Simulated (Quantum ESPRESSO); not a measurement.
Crystal: MgSe.

```
CELL_PARAMETERS angstrom
3.44798 0.00000 0.00000
0.00000 3.44798 0.00000
0.00000 0.00000 3.44798
ATOMIC_POSITIONS crystal
Mg 0.00000 0.00000 0.00000
Se 0.50000 0.50000 0.50000
```

The cell was built by a generator and needn't be a form met in nature.

```yaml
Program: Quantum ESPRESSO 7.5
Task: single point
Functional: PBE
Potentials_or_basis: SSSP 1.3 efficiency PBE
Cutoff: 748 eV
Density_cutoff: 5987 eV
k_mesh: 8 × 8 × 8
Occupations: fermi-dirac, width 0.05 eV
Spin: no spin polarisation
```

On this cell: pressure -0.2 GPa; largest force zero by symmetry; band gap on the k mesh none (metal or under the smearing width).

The same run follows on a disturbed copy (atoms moved at random, drawn with an rms of 0.05 Å):

```
Mg Se
1.0
     3.44798    0.00000    0.00000
     0.00000    3.44798    0.00000
     0.00000    0.00000    3.44798
Mg Se
1 1
Direct
  0.99747 0.00151 0.01901
  0.49335 0.50487 0.49074
```

**Question.** What changes?

**Answer.** The energy (extrapolated to zero smearing) moves by -0.4 meV/atom; pressure -0.1 GPa; largest force 0.013 eV/Å; band gap on the k mesh none (metal or under the smearing width).

Forces on the atoms (eV/Å):
```
Mg   0.001 -0.001  0.013
Se  -0.001  0.001 -0.013
```

Timing: of two timed runs behind this (PBE single point; inputs of 2 atoms), the shorter took 13 s of wall time and the longer 45 s, on one thread of Arm Neoverse V1. Launch command of the longer: `OMP_NUM_THREADS=1 pw.x -in pw.in > pw.out`. The hosts were shared, so the times are rough.
